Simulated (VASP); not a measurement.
CsBr, 2 atoms in the cell. Symmetry: Fm-3m, No. 225, cubic system. Conventional cell: a = 7.537 Å, b = 7.537 Å, c = 7.537 Å, α = 90.00°, β = 90.00°, γ = 90.00°. Cs (site symmetry m-3m) has 6 Br at 3.77 Å as nearest neighbours. Around Br (site symmetry m-3m) lie 6 Cs at 3.77 Å. The cell was built by a generator and needn't be a form met in nature. The cell isn't the ideal one: hydrostatic strain +3.0%.

* Program: VASP 6.6.1
* Task: single point
* Functional: r2SCAN
* Potentials or basis: VASP PAW PBE potentials, release 64 (Cs_sv, Br)
* Cutoff: 520 eV
* k mesh: 6 × 6 × 6
* Occupations: gaussian, width 0.01 eV
* Spin: no spin polarisation
* Dipole correction: no
* Further INCAR settings: ALGO = Normal; EDIFF = 1e-06; NBANDS = 15

Potentials or basis: VASP PAW PBE potentials, release 64 (Cs_sv, Br).

Run with:

```sh
$ cat potpaw_PBE.64/Cs_sv/POTCAR potpaw_PBE.64/Br/POTCAR > POTCAR
$ cp INCAR.step1 INCAR
$ mpirun -np 1 vasp_std > vasp.out
$ cp INCAR.step2 INCAR
$ mpirun -np 1 vasp_std > vasp.out
```

Hardware: 1 thread of Intel(R) Xeon(R) Platinum 8488C (Sapphire Rapids) (shared host).

Question: How long does it take, and how much memory?

Answer: Wall time 2.5 min on 1 thread of Intel(R) Xeon(R) Platinum 8488C (Sapphire Rapids) (shared host), peak memory 0.25 GiB. Counts: scf iterations 11, k points 16.
